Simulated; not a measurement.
Calculation for diamond C (111), 6 layers: DFT, PBE, PAW with the program's default frozen-core files, scalar-relativistic. This run: atoms relaxed.

The slab is cut from a bulk crystal relaxed on PAW files (its atoms may have been relaxed since), whose type needn't be the stable one.

Command: `dft run input.yaml --threads 2 --pin off --max-ram 4096MiB --backend cpu --events-out ev --progress --plain --runs-dir out` It took 49 s on 2 threads of Intel(R) Xeon(R) Platinum 8488C (Sapphire Rapids) (shared host), peak memory 0.4 GiB.

```yaml
crystal:
  lattice:
    - [2.5255274272, 0.0, 0.0]
    - [-1.2627637136, 2.1871709099, 0.0]
    - [0.0, 0.0, 20.6397]
  atoms:
    - { symbol: C, position: [0.0, 0.0, 0.3876027717] }
    - { symbol: C, position: [0.333333334, 0.666666666, 0.4125799331] }
    - { symbol: C, position: [0.333333334, 0.666666666, 0.4875114187] }
    - { symbol: C, position: [0.666666667, 0.333333333, 0.5124885807] }
    - { symbol: C, position: [0.666666667, 0.333333333, 0.5874200663] }
    - { symbol: C, position: [0.0, 0.0, 0.6123972283] }
kpoints:
  mp_grid: { grid: [14, 14, 1] }
scf:
  occupations: { method: fermi_dirac, width: 0.02 }
hamiltonian:
  xc: pbe
  pseudopotentials: { kind: paw }
output:
  forces: true
  stress: true
  eigenvalues: true
  write_density: true
  write_potential: true
  elf: true
  volumetric_format: npy
relax:
  f_tol: 0.01
  max_steps: 40
efield:
  axis: 3
  amplitude: 0
  dipole_correction: true
```

Output:

```
Warning: output.stress: scf.convergence.dr2_threshold = 1e-7 eV (the SCF's general default) is looser than the 6e-10 eV advised for a printed stress (1e-10 eV for each atom of the cell: 6). What an SCF threshold leaves in a stress goes as its square root, and in the free energy as the threshold itself, and one threshold admits the most on a small cell: of the crystals measured, under no hybrid functional and no lock of the moments, on runs that ended without the residual-converged pass, on stresses that held no estimate of that error, the worst erred by over 100 MPa in a component at 1e-7 eV an atom and by under 5 at 1e-10. Every solve of this run answers to scf.convergence.dr2_threshold, and the tensor of one is reported: a single SCF on the reported geometry and on this run's grids (its basis.xc_grid and basis.ecutrho_ratio typed), with scf.convergence.dr2_threshold at 6e-10 eV or tighter, prints it and tightens no other solve. Else set scf.convergence.dr2_threshold to 6e-10 eV or tighter. The threshold is an SCF's pass mark: one that does not reach it within its budget of iterations ends unconverged, or closes short of it on a stop that the run arms, and scf.convergence.dr2_threshold's page says what that costs each kind of run
Engine: dft
Pseudopotentials: kind: paw
Pseudopotential: C, paw, valence charge 4, recommended cutoff 420 eV (normal), C.paw
Functional definition: PBE
  parameter kappa = 0.804
  parameter beta = 0.06672455060314922
  exchange = pbe_x(kappa = kappa, mu = beta*pi^2/3)
  correlation = pbe_c(beta = beta)
Crystal: 6 atoms, lattice volume = 114.009 Å³
Basis set: ecut = 420 eV, 2235 PW (Γ), exchange–correlation on 36×36×288 points (8 copies of the dense FFT grid, shifted against one another)
Bands: 18, of which v1, the nominal top of the filled ones, is band 12 counted from 1 (11 counted from 0)
Symmetry: 6 space group operations
k-points: 24 of 196 (time reversal used)
Non-local potential: C, projectors of the file, l = 0: 2, l = 1: 2, l = 2: 1
PAW form: soft (Blöchl's): semilocal exchange-correlation on the pseudo side does not see the compensation charge
PAW one-centre angular grid: C, 110 points (default); XC on 64 Gauss nodes
Initial density: superposition of atomic densities (neutral atoms: chi_scale 0, normalization atom), corrected by the library's trained network
Initial wavefunctions: pseudopotential atomic-orbital guess
Functional: x = pbe(κ = 0.804, μ = 0.2195149727645171), c = pbe(β = 0.06672455060314922)
SCF iter   1: F=—  HF=-1500.345361 eV  |F-HF|=—  |Δ(HF+E_count)|=         —  Δρ=9.73e-3  dr2=1.36e-1  ethr=1.77e-3  p=-0.000 e·Å  D=-3.52e-9 V/Å  ΔV_dip=0.00 eV  dr2_dipole=6.77e-7  V_vac-E_F(+/−)=6.57/6.57 eV  ⟨swp⟩=10.0  Hψ=3179  notcnv=0  defer=1
efield: sawtooth ramp at fractional position 0.9500 (placed from the atoms, in the widest stretch of the axis that holds none; the zero of the levels goes with the place), width 0.1000; the density the first Hamiltonian is built on has a dipole p = -0.000 e·Å; the dipole correction subtracts the counter field D = -3.52e-9 V/Å, which shifts the + side's vacuum level by +0.00 eV against the − side's; the planar-averaged density in the ramp window peaks in size at 9.9e-5 e/Å³
preconditioner: auto → LDOS  [insulator: Δε(μ)=0.074 eV  Ē_g=15.121 eV  σ=0.020 eV  W_gap=0.71  n_scr=12 (ndim 8)  ℏωp=17.0 eV  f_vac=0.607  D(μ)=1.14/eV (n_scr^D=8)  ε∞_Penn≈2.3  β→1.0]
SCF iter   2: F=—  HF=-1500.315851 eV  |F-HF|=—  |Δ(HF+E_count)|=   2.95e-2  Δρ=2.77e-3  dr2=6.13e-3  ethr=5.67e-4  p=0.000 e·Å  D=1.06e-4 V/Å  ΔV_dip=-0.00 eV  dr2_dipole=9.33e-7  V_vac-E_F(+/−)=6.13/6.13 eV  ⟨swp⟩=3.8  Hψ=976  notcnv=0  defer=26
SCF iter   3: F=—  HF=-1500.316481 eV  |F-HF|=—  |Δ(HF+E_count)|=   6.30e-4  Δρ=9.39e-4  dr2=1.62e-3  ethr=2.55e-5  p=0.000 e·Å  D=2.70e-5 V/Å  ΔV_dip=-0.00 eV  dr2_dipole=7.05e-7  V_vac-E_F(+/−)=6.00/6.00 eV  ⟨swp⟩=3.8  Hψ=903  notcnv=0  defer=27
SCF iter   4: F=—  HF=-1500.316343 eV  |F-HF|=—  |Δ(HF+E_count)|=   1.38e-4  Δρ=2.52e-4  dr2=1.01e-4  ethr=6.74e-6  p=0.000 e·Å  D=4.49e-5 V/Å  ΔV_dip=-0.00 eV  dr2_dipole=1.15e-5  V_vac-E_F(+/−)=5.94/5.94 eV  ⟨swp⟩=3.3  Hψ=913  notcnv=0  defer=26
SCF iter   5: F=—  HF=-1500.316349 eV  |F-HF|=—  |Δ(HF+E_count)|=   6.09e-6  Δρ=1.79e-4  dr2=3.18e-4  ethr=4.21e-7  p=-0.000 e·Å  D=-8.26e-5 V/Å  ΔV_dip=0.00 eV  dr2_dipole=1.22e-4  V_vac-E_F(+/−)=5.94/5.93 eV  ⟨swp⟩=2.2  Hψ=728  notcnv=0  defer=26
SCF iter   6: F=—  HF=-1500.316348 eV  |F-HF|=—  |Δ(HF+E_count)|=   1.27e-6  Δρ=7.24e-5  dr2=2.98e-5  ethr=4.21e-7  p=0.000 e·Å  D=2.61e-5 V/Å  ΔV_dip=-0.00 eV  dr2_dipole=1.05e-5  V_vac-E_F(+/−)=5.93/5.93 eV  ⟨swp⟩=1.6  Hψ=456  notcnv=0  defer=26
iter 7 did not close the SCF: its close was put off until two iterations running show no level that it waits for move by more than its bar (scf_convergence_deferred on its scf_iter line)
SCF iter   7: F=-1500.316347 eV  HF=-1500.316347 eV  |F-HF|=7.12e-7  |Δ(HF+E_count)|=   3.14e-7  Δρ=1.24e-5  dr2=7.05e-7  ethr=1.04e-8  p=0.000 e·Å  D=5.38e-6 V/Å  ΔV_dip=-0.00 eV  dr2_dipole=2.22e-7  V_vac-E_F(+/−)=5.93/5.93 eV  ⟨swp⟩=19.9  Hψ=4674  notcnv=0
iter 8 did not close the SCF: its close was put off until two iterations running show no level that it waits for move by more than its bar (scf_convergence_deferred on its scf_iter line)
SCF iter   8: F=-1500.316348 eV  HF=-1500.316348 eV  |F-HF|=1.45e-8  |Δ(HF+E_count)|=   8.99e-8  Δρ=1.81e-6  dr2=7.67e-9  ethr=2.94e-9  p=0.000 e·Å  D=8.43e-7 V/Å  ΔV_dip=-0.00 eV  dr2_dipole=5.88e-10  V_vac-E_F(+/−)=5.93/5.93 eV  ⟨swp⟩=11.8  Hψ=3644  notcnv=0
SCF iter   9: F=-1500.316348 eV  HF=-1500.316348 eV  |F-HF|=1.99e-9  |Δ(HF+E_count)|=   1.69e-8  Δρ=5.06e-7  dr2=4.43e-10  ethr=3.20e-11  p=0.000 e·Å  D=2.65e-7 V/Å  ΔV_dip=-0.00 eV  dr2_dipole=4.70e-11  V_vac-E_F(+/−)=5.93/5.93 eV  ⟨swp⟩=10.1  Hψ=3364  notcnv=0
SCF 1 converged in 9 iterations: F = -1500.316348 eV  dr2 = 4.43e-10
  greatest PAW one-centre occupation: 0.655 electrons in one spin orbital (limit 2), on the C atom at site 5 (counted from 0), in its partial waves of l = 0
relax step   1: F+E_penalty+E_count = -1500.31634760 eV  Δ(F+E_penalty+E_count) = +0.000e0 eV  max|allowed force component| = 4.957e0 eV/Å  Δτ_max = 0.0000 Å  (9 SCF iters, dr2 threshold 2.50e-6 eV, accepted)
Initial density: handed on by an earlier stage of this run
Initial wavefunctions: those handed on with the density
iter 1 solved again at ethr=2.87e-4 eV; its pass at ethr=3.10e-3 eV (dr2=6.89e-2 eV) is discarded
SCF iter   1: F=—  HF=-1501.034092 eV  |F-HF|=—  |Δ(HF+E_count)|=         —  Δρ=1.02e-2  dr2=6.94e-2  ethr=2.87e-4  p=0.000 e·Å  D=2.65e-7 V/Å  ΔV_dip=-0.00 eV  dr2_dipole=1.32e-10  V_vac-E_F(+/−)=5.62/5.62 eV  ⟨swp⟩=1.9  Hψ=2589  notcnv=0  defer=27
efield: sawtooth ramp at fractional position 0.9500 (handed on by an earlier solve), width 0.1000; the density the first Hamiltonian is built on has a dipole p = 0.000 e·Å; the dipole correction subtracts the counter field D = 2.65e-7 V/Å, which shifts the + side's vacuum level by -0.00 eV against the − side's; the planar-averaged density in the ramp window peaks in size at 6.0e-7 e/Å³
preconditioner: auto → LDOS  [metal: Δε(μ)=0.029 eV  Ē_g=15.463 eV  σ=0.020 eV  W_gap=0.34  n_scr=12 (ndim 8)  ℏωp=17.0 eV  f_vac=0.623  D(μ)=3.41/eV (n_scr^D=14)  β→1.0]
SCF iter   2: F=—  HF=-1501.017862 eV  |F-HF|=—  |Δ(HF+E_count)|=   1.62e-2  Δρ=4.50e-3  dr2=1.82e-2  ethr=2.87e-4  p=0.000 e·Å  D=6.14e-8 V/Å  ΔV_dip=-0.00 eV  dr2_dipole=1.14e-10  V_vac-E_F(+/−)=5.55/5.55 eV  ⟨swp⟩=3.5  Hψ=956  notcnv=0  defer=29
SCF iter   3: F=—  HF=-1501.012698 eV  |F-HF|=—  |Δ(HF+E_count)|=   5.16e-3  Δρ=7.64e-4  dr2=5.51e-4  ethr=7.58e-5  p=0.000 e·Å  D=2.40e-7 V/Å  ΔV_dip=-0.00 eV  dr2_dipole=1.43e-11  V_vac-E_F(+/−)=5.57/5.57 eV  ⟨swp⟩=2.8  Hψ=867  notcnv=0  defer=29
SCF iter   4: F=—  HF=-1501.012613 eV  |F-HF|=—  |Δ(HF+E_count)|=   8.52e-5  Δρ=2.42e-4  dr2=8.78e-5  ethr=4.17e-7  p=0.000 e·Å  D=7.67e-8 V/Å  ΔV_dip=-0.00 eV  dr2_dipole=7.20e-12  V_vac-E_F(+/−)=5.56/5.56 eV  ⟨swp⟩=22.2  Hψ=5740  notcnv=0
[... lines left out ...]
Levels:          The Fermi level and band energies are counted from a zero that moves with the ramp; work functions are not
--- Per-component energies (eV) ---
  E_band       = -191.972410
  E_kinetic    = 532.568275
  E_local      = -6358.035462  (includes V_loc(G=0)·N_el)
  E_nonlocal   = 160.796587
  E_hartree    = 2931.960655
  E_xc         = -284.431941
  E_vxc        = -351.888708  (∫ρ·V_xc dr)
  E_paw        = -594.845645  (= ΣΔE_a)
  E_vpaw       = -39.334089  (= ΣTr[D̂ρ^β])
  E_aug_tail   = 0.000040  (compensation charges beyond the density's cutoff)
  E_efield     = 0.000000  (sawtooth field / dipole correction)
  E_vefield    = -0.000000  (∫n·V_field dr)
  E_ewald      = 2106.545098
  E_smearing   = -0.000000  (= −TS)
  E_closure    = -0.000000  (closes the sum)
  Σ components = -1505.442393   (vs F -1505.442393, Δ=0.00e0)
--- Forces (eV/Å), atoms counted from 1 ---
  atom   1  C      0.00000000    -0.00000000     0.00001608
  atom   2  C      0.00000000     0.00000000    -0.00007311
  atom   3  C      0.00000000    -0.00000000    -0.00138426
  atom   4  C      0.00000000     0.00000000     0.00138990
  atom   5  C     -0.00000000    -0.00000000     0.00006163
  atom   6  C      0.00000000     0.00000000    -0.00001026
  max |Σ_I F_I| component: 2.02e-8 eV/Å
--- Stress (GPa, compression-positive) ---
      -12.871550       0.000000      -0.000000
        0.000000     -12.871550       0.000000
       -0.000000       0.000000       0.003316
  P = ⅓ Tr σ = -8.5799 GPa (-85.799 kbar)
--- Band table (eV; the first three rows and the last of 24) ---
  k-point 0: bands = ["-18.0828", "-18.0729", "-18.0633", "-6.4116", "-6.2699", "-6.1227", "-2.1866", "-2.1866", "-2.1863", "-2.1863", "-2.1859", "-2.1859", "4.2093", "4.6757", "5.0781", "6.3523", "6.7856", "8.7480"]
  k-point 1: bands = ["-17.9673", "-17.9576", "-17.9480", "-6.2748", "-6.1341", "-5.9878", "-2.6602", "-2.6593", "-2.6589", "-2.4215", "-2.4209", "-2.4206", "4.3626", "4.8298", "5.2321", "6.4989", "6.9396", "8.7855"]
  k-point 2: bands = ["-17.6219", "-17.6125", "-17.6032", "-5.8668", "-5.7290", "-5.5860", "-3.8938", "-3.8926", "-3.8915", "-3.0067", "-3.0056", "-3.0049", "4.8223", "5.2918", "5.6933", "6.9358", "7.4005", "8.7207"]
  k-point 23: bands = ["-11.9462", "-11.9434", "-11.9408", "-11.2423", "-11.2420", "-11.2420", "-8.9325", "-8.9308", "-8.9292", "0.2588", "0.2979", "0.3381", "1.4289", "1.4481", "1.4627", "11.3338", "11.4425", "11.4451"]
--- Relaxed structure (19 steps of the walk, 19 accepted, 0 SCFs on fresh bases) ---
  F+E_penalty+E_count = -1505.44239331 eV   max|allowed force component| = 1.390e-3 eV/Å
  atoms:
    - { symbol: C, position: [-1.4243825533086685e-16, 2.4671622746470678e-17, 0.2869706336750624] }
    - { symbol: C, position: [0.3333333333333332, 0.6666666666666667, 0.2869716029041935] }
    - { symbol: C, position: [0.3333333333333333, 0.6666666666666667, 0.4999927232288519] }
    - { symbol: C, position: [0.6666666666666667, 0.33333333333333337, 0.49999038047176464] }
    - { symbol: C, position: [0.6666666666666667, 0.33333333333333337, 0.7130368576246582] }
    - { symbol: C, position: [6.843222376440618e-17, 2.4671622746470662e-17, 0.713037800895469] }
```

Next run (core holes in 1s of C), as changes to the input before:

```diff
   atoms:
-    - { symbol: C, position: [0.0, 0.0, 0.3876027717] }
-    - { symbol: C, position: [0.333333334, 0.666666666, 0.4125799331] }
-    - { symbol: C, position: [0.333333334, 0.666666666, 0.4875114187] }
-    - { symbol: C, position: [0.666666667, 0.333333333, 0.5124885807] }
-    - { symbol: C, position: [0.666666667, 0.333333333, 0.5874200663] }
-    - { symbol: C, position: [0.0, 0.0, 0.6123972283] }
+    - { symbol: C, position: [0.0, 0.0, 0.2869706337] }
+    - { symbol: C, position: [0.3333333333, 0.6666666667, 0.2869716029] }
+    - { symbol: C, position: [0.3333333333, 0.6666666667, 0.4999927232] }
+    - { symbol: C, position: [0.6666666667, 0.3333333333, 0.4999903805] }
+    - { symbol: C, position: [0.6666666667, 0.3333333333, 0.7130368576] }
+    - { symbol: C, position: [0.0, 0.0, 0.7130378009] }
 kpoints:
   eigenvalues: true
-  write_density: true
-  write_potential: true
-  elf: true
-  volumetric_format: npy
-relax:
-  f_tol: 0.01
-  max_steps: 40
-efield:
-  axis: 3
-  amplitude: 0
-  dipole_correction: true
+  core_levels:
+    shells: { C: ["1s"] }
+    counted_from: conduction_bottom
+    add_spin: false
```

Results part of the output:

```
Warning: the atoms were moved onto the symmetric positions of the space group found under crystal.symmetry.tolerance 1.0e-5 (fractional; no operation is sought that the atoms, as they stand in a round, miss by more than twice it, and no atom is moved by as much as it), and the run uses the moved positions. Before a round's move an operation carried an atom to 3.49e-4 Å from where it should land, t
SCF 1 converged in 6 iterations: F = -1505.442393 eV  dr2 = 9.66e-8
  greatest PAW one-centre occupation: 0.657 electrons in one spin orbital (limit 2), on the C atom at site 4 (counted from 0), in its partial waves of l = 0
── core hole 1/3: 1s of C 0 ──
── 1s of C 0: 284.569 eV over the cell without the hole, in 20 iterations ──
── core hole 2/3: 1s of C 1 ──
── 1s of C 1: 284.568 eV over the cell without the hole, in 16 iterations ──
── core hole 3/3: 1s of C 2 ──
── 1s of C 2: 284.562 eV over the cell without the hole, in 16 iterations ──
SCF converged after 6 iterations
Free energy (F): -1505.442393 eV
Harris-Foulkes:  -1505.442393 eV  (|F-HF|=5.81e-8)
Internal energy: -1505.442393 eV  (E = F + TS)
E sigma→0 (E₀):  -1505.442393 eV
Fermi energy:    0.880751 eV
--- Per-component energies (eV) ---
  E_band       = -191.962404
  E_kinetic    = 532.565611
  E_local      = -6358.025189  (includes V_loc(G=0)·N_el)
  E_nonlocal   = 160.795668
  E_hartree    = 2931.953131
  E_xc         = -284.431414
  E_vxc        = -351.888053  (∫ρ·V_xc dr)
  E_paw        = -594.845331  (= ΣΔE_a)
  E_vpaw       = -39.333846  (= ΣTr[D̂ρ^β])
  E_aug_tail   = 0.000040  (compensation charges beyond the density's cutoff)
  E_ewald      = 2106.545092
  E_smearing   = -0.000000  (= −TS)
  E_closure    = 0.000000  (closes the sum)
  Σ components = -1505.442393   (vs F -1505.442393, Δ=0.00e0)
--- Forces (eV/Å), atoms counted from 1 ---
  atom   1  C      0.00000000    -0.00000000    -0.00004599
  atom   2  C     -0.00000000     0.00000000    -0.00012774
  atom   3  C      0.00000000    -0.00000000    -0.00138855
  atom   4  C      0.00000000     0.00000000     0.00138855
  atom   5  C      0.00000000    -0.00000000     0.00012774
  atom   6  C      0.00000000     0.00000000     0.00004599
  max |Σ_I F_I| component: 1.48e-16 eV/Å
--- Stress (GPa, compression-positive) ---
      -12.869737       0.000000      -0.000000
        0.000000     -12.869737       0.000000
       -0.000000       0.000000       0.003712
  P = ⅓ Tr σ = -8.5786 GPa (-85.786 kbar)
--- Band table (eV; the first three rows and the last of 24) ---
  k-point 0: bands = ["-18.0824", "-18.0725", "-18.0629", "-6.4113", "-6.2697", "-6.1224", "-2.1861", "-2.1861", "-2.1858", "-2.1858", "-2.1854", "-2.1854", "4.2094", "4.6757", "5.0790", "6.3523", "6.7882"]
  k-point 1: bands = ["-17.9669", "-17.9572", "-17.9476", "-6.2745", "-6.1338", "-5.9875", "-2.6597", "-2.6588", "-2.6584", "-2.4210", "-2.4204", "-2.4201", "4.3628", "4.8298", "5.2329", "6.4989", "6.9423"]
  k-point 2: bands = ["-17.6215", "-17.6121", "-17.6028", "-5.8665", "-5.7287", "-5.5857", "-3.8933", "-3.8921", "-3.8910", "-3.0062", "-3.0051", "-3.0044", "4.8225", "5.2918", "5.6941", "6.9359", "7.4032"]
  k-point 23: bands = ["-11.9458", "-11.9430", "-11.9403", "-11.2418", "-11.2416", "-11.2416", "-8.9321", "-8.9303", "-8.9287", "0.2592", "0.2982", "0.3385", "1.4292", "1.4484", "1.4630", "11.3339", "11.4426"]
--- Core levels from the conduction bottom, as differences alone (as output.core_levels.counted_from types it; a hole's nearest image at 2.5 Å) ---
  the holes have no spin, as output.core_levels.add_spin types it
  atom         alike  shell      binding/eV   shift/eV difference/eV images/eV   SCF
  C 0              2     1s               –     +0.000       284.569         –    20
  C 1              2     1s               –     -0.000       284.568         –    16
  C 2              2     1s               –     -0.007       284.562         –    16
  the dataset of C with a 1s hole: scattering error 0.003 eV (0.001 eV in the local channel); free atom: scalar-relativistic, large and small components
```

Real surfaces of this kind reconstruct, which a 1×1 cell forbids.
